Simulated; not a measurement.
## What a change of settings does: Ti2O

First run: DFT, PBE, PAW with the program's default frozen-core files, scalar-relativistic.

Command: `dft run input.yaml --threads 1 --pin off --max-ram 3072MiB --backend cpu --events-out ev --progress --plain --runs-dir out` It took 5.2 s on 1 thread of Intel(R) Xeon(R) Platinum 8488C (Sapphire Rapids) (shared host), peak memory 0.44 GiB.

```yaml
crystal:
  lattice:
    - [2.9792574514, 0.0, 0.0]
    - [-1.4896287257, 2.5801126373, 0.0]
    - [0.0, 0.0, 4.8042344441]
  atoms:
    - { symbol: Ti, position: [0.6666666667, 0.3333333333, 0.2661325809] }
    - { symbol: Ti, position: [0.3333333333, 0.6666666667, 0.7338674191] }
    - { symbol: O, position: [0.0, 0.0, 0.0] }
kpoints:
  mp_grid: { grid: [14, 14, 8] }
scf:
  occupations: { method: fermi_dirac, width: 0.05 }
hamiltonian:
  xc: pbe
  pseudopotentials: { kind: paw }
output:
  forces: true
  stress: true
  eigenvalues: true
  populations: true
```

The cell comes from a relaxation on PAW files under the same functional, begun from a database entry that needn't be the ground state.

It converges in 7 SCF iterations at a pressure of 0.01 GPa, cutoff 420 eV.

The input is then changed:

```diff
   pseudopotentials: { kind: paw }
+  hubbard: { sites: [{ species: Ti, l: d, u_eff: 8.0 }], double_counting: fll }
 output:
```

Q: Predict the outcome of the changed run.

A: It converges in 39 SCF iterations at a pressure of 42.2 GPa, largest force 1.789 eV/Å, cutoff 420 eV. Results part of its log:
```
SCF 1 converged in 39 iterations: F = -5555.735191 eV  dr2 = 2.11e-9
  greatest PAW one-centre occupation: 0.999 electrons in one spin orbital (limit 2), on the Ti atom at site 1 (counted from 0), in its partial waves of l = 0
SCF converged after 39 iterations
Free energy (F): -5555.735191 eV
Harris-Foulkes:  -5555.735191 eV  (|F-HF|=1.96e-9)
Internal energy: -5555.731233 eV  (E = F + TS)
E sigma→0 (E₀):  -5555.733212 eV
Entropy (-TS):   -0.003958 eV (-1.319 meV/atom)
Fermi energy:    16.264844 eV
--- Per-component energies (eV) ---
  E_band       = -252.970615
  E_kinetic    = 730.398412
  E_local      = -1800.538312  (includes V_loc(G=0)·N_el)
  E_nonlocal   = 68.366273
  E_hartree    = 737.705399
  E_xc         = -271.024318
  E_vxc        = -341.130986  (∫ρ·V_xc dr)
  E_hubbard    = 7.518610  (on-site DFT+U / exact-exchange correction)
  E_vhub       = -6.231421  (the Hubbard potential's part of the band-sum identity)
  E_paw        = -2255.378485  (= ΣΔE_a)
  E_vpaw       = -379.248196  (= ΣTr[D̂ρ^β])
  E_aug_tail   = 0.002758  (compensation charges beyond the density's cutoff)
  E_ewald      = -2772.781568
  E_smearing   = -0.003958  (= −TS)
  E_closure    = 0.000000  (closes the sum)
  Σ components = -5555.735191   (vs F -5555.735191, Δ=0.00e0)
--- Forces (eV/Å), atoms counted from 1 ---
  atom   1  Ti    -0.00000000    -0.00000000    -1.78904863
  atom   2  Ti     0.00000000     0.00000000     1.78904863
  atom   3  O     -0.00000000     0.00000000     0.00000000
  max |Σ_I F_I| component: 1.05e-30 eV/Å
--- Stress (GPa, compression-positive) ---
       40.468563       0.000000       0.000000
        0.000000      40.468563      -0.000000
        0.000000       0.000000      45.630521
  P = ⅓ Tr σ = 42.1892 GPa (421.892 kbar)
--- Band table (eV; the first three rows and the last of 168) ---
  k-point 0: bands = ["-41.8473", "-41.7988", "-18.3511", "-18.3511", "-18.2716", "-18.2716", "-17.5715", "-16.8339", "-4.5417", "7.2700", "10.8861", "10.8861", "10.9724", "12.8533", "13.8094", "18.4042", "18.4042", "19.0959", "19.0959"]
  k-point 1: bands = ["-41.8446", "-41.7977", "-18.3491", "-18.3491", "-18.2736", "-18.2736", "-17.5456", "-16.8638", "-4.5311", "7.2586", "10.8797", "10.8797", "10.9676", "12.7345", "14.0516", "18.3767", "18.3767", "19.1313", "19.1313"]
  k-point 2: bands = ["-41.8382", "-41.7953", "-18.3437", "-18.3437", "-18.2789", "-18.2789", "-17.4716", "-16.9476", "-4.5058", "7.2409", "10.8646", "10.8646", "10.9488", "12.6520", "14.4663", "18.2952", "18.2952", "19.2313", "19.2832"]
  k-point 167: bands = ["-41.6970", "-41.6943", "-18.6644", "-18.6541", "-18.5929", "-18.5716", "-17.0618", "-17.0503", "-3.7431", "8.9267", "9.2928", "9.7606", "13.8958", "14.0016", "16.6475", "16.8203", "17.5875", "19.4798", "20.0884"]
Occupation matrices written to <dir>
--- Löwdin populations: 3 sites ---
  site symbol       q [e]
     0     Ti     11.3968
     1     Ti     11.3968
     2      O      6.9053
  spilling = 0.010037 (of n_electrons = 30.000000)
```
